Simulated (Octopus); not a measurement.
# AlP (Pm-3m) in Octopus: band structure with PBE

Aim: the band structure of AlP with PBE.

Everything below comes from runs of Octopus 16.4. Logs are shortened: lines on timing, memory, paths and dates and some standing lists are left out, and cuts for length are marked.

**1. The crystal as given**

Symmetry: Pm-3m, No. 221, cubic system. Conventional cell: a = 3.119 Å, b = 3.119 Å, c = 3.119 Å, α = 90.00°, β = 90.00°, γ = 90.00°. Al (site symmetry m-3m) is surrounded by 8 P at 2.70 Å. P (site symmetry m-3m) is surrounded by 8 Al at 2.70 Å.

The cell was built by a generator and needn't be a form met in nature.

**2. Band structure, PBE**

Input file inp (first run):

```
CalculationMode = gs
UnitsOutput = eV_Angstrom
PeriodicDimensions = 3
ExperimentalFeatures = yes
PseudopotentialSet = sg15
%LatticeParameters
 1*angstrom | 1*angstrom | 1*angstrom
%
%LatticeVectors
 3.11911 | 0 | 0
 0 | 3.11911 | 0
 0 | 0 | 3.11911
%
%ReducedCoordinates
 "Al" | 0 | 0 | 0
 "P" | 0.5 | 0.5 | 0.5
%
%Spacing
 0.13561348*angstrom | 0.13561348*angstrom | 0.13561348*angstrom
%
DerivativesOrder = 8
%KPointsGrid
 6 | 6 | 6
%
KPointsUseSymmetries = yes
XCFunctional = gga_x_pbe + gga_c_pbe
SmearingFunction = cold_smearing
Smearing = 0.05*eV
ExtraStates = 6
Eigensolver = rmmdiis
ConvRelDens = 1e-6
MaximumIter = 120
SCFCalculateStress = yes
```

Input file inp (second run):

```
CalculationMode = unocc
UnitsOutput = eV_Angstrom
PeriodicDimensions = 3
ExperimentalFeatures = yes
PseudopotentialSet = sg15
%LatticeParameters
 1*angstrom | 1*angstrom | 1*angstrom
%
%LatticeVectors
 3.11911 | 0 | 0
 0 | 3.11911 | 0
 0 | 0 | 3.11911
%
%ReducedCoordinates
 "Al" | 0 | 0 | 0
 "P" | 0.5 | 0.5 | 0.5
%
%Spacing
 0.13561348*angstrom | 0.13561348*angstrom | 0.13561348*angstrom
%
DerivativesOrder = 8
KPointsUseSymmetries = no
XCFunctional = gga_x_pbe + gga_c_pbe
SmearingFunction = cold_smearing
Smearing = 0.05*eV
ExtraStates = 10
Eigensolver = rmmdiis
MaximumIter = 60
%KPointsReduced
 1 | 0.0000000000 | 0.0000000000 | 0.0000000000
 1 | 0.0000000000 | 0.0833333333 | 0.0000000000
 1 | 0.0000000000 | 0.1666666667 | 0.0000000000
 1 | 0.0000000000 | 0.2500000000 | 0.0000000000
 1 | 0.0000000000 | 0.3333333333 | 0.0000000000
 1 | 0.0000000000 | 0.4166666667 | 0.0000000000
 1 | 0.0000000000 | 0.5000000000 | 0.0000000000
 1 | 0.0833333333 | 0.5000000000 | 0.0000000000
 1 | 0.1666666667 | 0.5000000000 | 0.0000000000
 1 | 0.2500000000 | 0.5000000000 | 0.0000000000
 1 | 0.3333333333 | 0.5000000000 | 0.0000000000
 1 | 0.4166666667 | 0.5000000000 | 0.0000000000
 1 | 0.5000000000 | 0.5000000000 | 0.0000000000
 1 | 0.4444444444 | 0.4444444444 | 0.0000000000
 1 | 0.3888888889 | 0.3888888889 | 0.0000000000
 1 | 0.3333333333 | 0.3333333333 | 0.0000000000
 1 | 0.2777777778 | 0.2777777778 | 0.0000000000
 1 | 0.2222222222 | 0.2222222222 | 0.0000000000
 1 | 0.1666666667 | 0.1666666667 | 0.0000000000
 1 | 0.1111111111 | 0.1111111111 | 0.0000000000
 1 | 0.0555555556 | 0.0555555556 | 0.0000000000
 1 | 0.0000000000 | 0.0000000000 | 0.0000000000
 1 | 0.0454545455 | 0.0454545455 | 0.0454545455
 1 | 0.0909090909 | 0.0909090909 | 0.0909090909
 1 | 0.1363636364 | 0.1363636364 | 0.1363636364
 1 | 0.1818181818 | 0.1818181818 | 0.1818181818
 1 | 0.2272727273 | 0.2272727273 | 0.2272727273
 1 | 0.2727272727 | 0.2727272727 | 0.2727272727
 1 | 0.3181818182 | 0.3181818182 | 0.3181818182
 1 | 0.3636363636 | 0.3636363636 | 0.3636363636
 1 | 0.4090909091 | 0.4090909091 | 0.4090909091
 1 | 0.4545454545 | 0.4545454545 | 0.4545454545
 1 | 0.5000000000 | 0.5000000000 | 0.5000000000
 1 | 0.4500000000 | 0.5000000000 | 0.4500000000
 1 | 0.4000000000 | 0.5000000000 | 0.4000000000
 1 | 0.3500000000 | 0.5000000000 | 0.3500000000
 1 | 0.3000000000 | 0.5000000000 | 0.3000000000
 1 | 0.2500000000 | 0.5000000000 | 0.2500000000
 1 | 0.2000000000 | 0.5000000000 | 0.2000000000
 1 | 0.1500000000 | 0.5000000000 | 0.1500000000
 1 | 0.1000000000 | 0.5000000000 | 0.1000000000
 1 | 0.0500000000 | 0.5000000000 | 0.0500000000
 1 | 0.0000000000 | 0.5000000000 | 0.0000000000
 1 | 0.5000000000 | 0.5000000000 | 0.0000000000
 1 | 0.5000000000 | 0.5000000000 | 0.0833333333
 1 | 0.5000000000 | 0.5000000000 | 0.1666666667
 1 | 0.5000000000 | 0.5000000000 | 0.2500000000
 1 | 0.5000000000 | 0.5000000000 | 0.3333333333
 1 | 0.5000000000 | 0.5000000000 | 0.4166666667
 1 | 0.5000000000 | 0.5000000000 | 0.5000000000
%
ExtraStatesToConverge = 7
EigensolverTolerance = 1e-5
```

Potentials or basis: sg15 (PBE).

The run is started by

```bash
> OMP_NUM_THREADS=1 octopus > out.log  # on inp (first run)
> OMP_NUM_THREADS=1 octopus > unocc.log  # on inp (second run)
```

out.log:

```text
Running octopus

[... 13 lines left out ...]

Input: [AllElectronType = no]
Input: [PseudopotentialSet = sg15]
Reading Coordinates from ReducedCoordinates block

****************************** Species *******************************
  Species 'Al'
    type             : pseudopotential
    file             : 'Al_ONCV_PBE-1.2.upf'
    file format      : UPF2
    valence charge   : 11.0
    atomic number    :  13
    form on file     : kleinman-bylander
    lmax             : 1
    llocal           : -1
    projectors per l : 2
    total projectors : 4
    application form : kleinman-bylander
    orbitals         :  0
    bound orbitals   :  0

  Species 'P'
    type             : pseudopotential
    file             : 'P_ONCV_PBE-1.2.upf'
    file format      : UPF2
    valence charge   : 5.0
    atomic number    :  15
    form on file     : kleinman-bylander
    lmax             : 1
    llocal           : -1
    projectors per l : 2
    total projectors : 4
    application form : kleinman-bylander
    orbitals         :  0
    bound orbitals   :  0

**********************************************************************

***************************** Symmetries *****************************
Space group No.  221
International: Pm-3m
Schoenflies: Oh^1
Info: The system has    48 symmorphic symmetries that can be used.
  Index                Rotation matrix                      Fractional translations
    1 :     1   0   0     0   1   0     0   0   1      0.000000    0.000000    0.000000
    2 :    -1   0   0     0  -1   0     0   0  -1      0.000000    0.000000    0.000000
    3 :     0   1   0    -1   0   0     0   0   1      0.000000    0.000000    0.000000
    4 :     0  -1   0     1   0   0     0   0  -1      0.000000    0.000000    0.000000
    5 :    -1   0   0     0  -1   0     0   0   1      0.000000    0.000000    0.000000
    6 :     1   0   0     0   1   0     0   0  -1      0.000000    0.000000    0.000000
[... 40 lines left out ...]
   47 :     1   0   0     0   0   1     0  -1   0      0.000000    0.000000    0.000000
[... 216 lines left out ...]

Density of states:

---------------------%------------------------------------------------
---------------------%%-----------------------------------------------
---------------------%%-----------------------------------------------
---------------------%%-----------------------------------------------
---------------------%%-----------------------------------------------
---------------------%%%----------------------------------------------
---------------------%%%----------------------------------------------
%-------------------%%%%----------------------------------------------
%-----------------%-%%%%----------------------------------------------
%-----------------%%%%%%--%%%--------------------------------%--------
                      ^

Fermi energy =   416.576183 eV

**********************************************************************

** Warning:
**   Symmetrization discrepancy ratio (scalar) =  4.12833E-02

*********************** SCF CYCLE ITER #    2 ************************
 etot  =  2.13323970E+03 abs_ev   =  2.29E+03 rel_ev   =  7.18E-01
 ediff =        8.48E+01 abs_dens =  2.05E+00 rel_dens =  1.28E-01
Matrix vector products: 3080
Converged eigenvectors: 0
[... 219 lines left out ...]
Fermi energy =     3.386305 eV

**********************************************************************

Info: restarting mixing.

*********************** SCF CYCLE ITER #   21 ************************
 etot  = -1.99427412E+03 abs_ev   =  6.33E+01 rel_ev   =  1.21E-01
 ediff =        2.87E+00 abs_dens =  6.96E-01 rel_dens =  4.35E-02
Matrix vector products: 3080
Converged eigenvectors: 0
[... 231 lines left out ...]
Fermi energy =     5.857112 eV

**********************************************************************

Info: restarting mixing.

*********************** SCF CYCLE ITER #   41 ************************
 etot  = -2.06250128E+03 abs_ev   =  4.88E-05 rel_ev   =  8.91E-08
 ediff =        2.73E-06 abs_dens =  2.15E-06 rel_dens =  1.34E-07
Matrix vector products: 3080
Converged eigenvectors: 21

#  State  KPoint  Eigenvalue [eV]  Occupation    Error
      1       1      -97.804801    2.000000   ( 3.2E-08)
      1       2      -97.804746    2.000000   ( 1.3E-07)
      1       3      -97.804691    2.000000   ( 1.6E-06)
      1       4      -97.804635    2.000000   ( 1.2E-07)
      1       5      -97.804635    2.000000   ( 6.9E-08)
      1       6      -97.804580    2.000000   ( 7.5E-08)
      1       9      -97.804580    2.000000   ( 6.2E-08)
      1       7      -97.804525    2.000000   ( 9.5E-08)
[... 23 lines left out ...]
     14      13       20.063726    0.000000   ( 8.2E-03)
     13      16       20.286903    0.000000   ( 7.2E-02)
     14      16       21.155143    0.000000   ( 2.6E-02)
     13      19       21.308558    0.000000   ( 4.3E-03)
     14      19       22.962497    0.000000   ( 2.0E-03)
     13      20       25.353344    0.000000   ( 4.4E-03)
     14      20       25.400234    0.000000   ( 9.4E-03)
     14       7       37.024821    0.000000   ( 7.0E+00)

Density of states:

--------------------%-------------------------------------------------
--------------------%-------------------------------------------------
--------------------%-------------------------------------------------
--------------------%-------------------------------------------------
--------------------%-------------------------------------------------
--------------------%------------------------------------%------------
--------------------%------------------------------------%------------
%-------------------%-------------------------------%%-%%%%-----------
%-------------------%--------------------------%--%%%%%%%%%%----------
%-------------------%--------------------------%%%%%%%%%%%%%%---------
                                                     ^

Fermi energy =     5.857113 eV

**********************************************************************

Info: SCF converged in   41 iterations

** Warning:
**   Some of the states are not fully converged!

Info: Number of matrix-vector products:     126280
Info: Finished writing information to 'restart/gs'.

Octopus emitted 44 warnings.
```

Run time: 13 min. Hardware: 1 thread of Arm Neoverse V2, shared host; peak memory 0.64 GiB.

Results:

* Free energy: -2062.5010 eV
* Pressure: -0.6 GPa
* Band gap along the path: none (metal or under the smearing width)

Levels at the corners of the path, in eV from the Fermi level:
| point | band 6 | band 7 | band 8 | band 9 | band 10 | band 11 |
| --- | --- | --- | --- | --- | --- | --- |
| Γ | -0.71 | -0.71 | -0.71 | 1.09 | 3.01 | 3.01 |
| X | -8.69 | 0.98 | 0.98 | 4.17 | 5.29 | 5.29 |
| M | -6.04 | -6.04 | -3.66 | 2.43 | 8.14 | 8.14 |
| Γ | -0.71 | -0.71 | -0.71 | 1.09 | 3.01 | 3.01 |
| R | -3.72 | -3.72 | -3.72 | -0.88 | -0.88 | -0.88 |
| X | -8.69 | 0.98 | 0.98 | 4.17 | 5.29 | 5.29 |
| M | -6.04 | -6.04 | -3.66 | 2.43 | 8.14 | 8.14 |
| R | -3.72 | -3.72 | -3.72 | -0.88 | -0.88 | -0.88 |

Caveat: some levels along the path weren't fully converged.
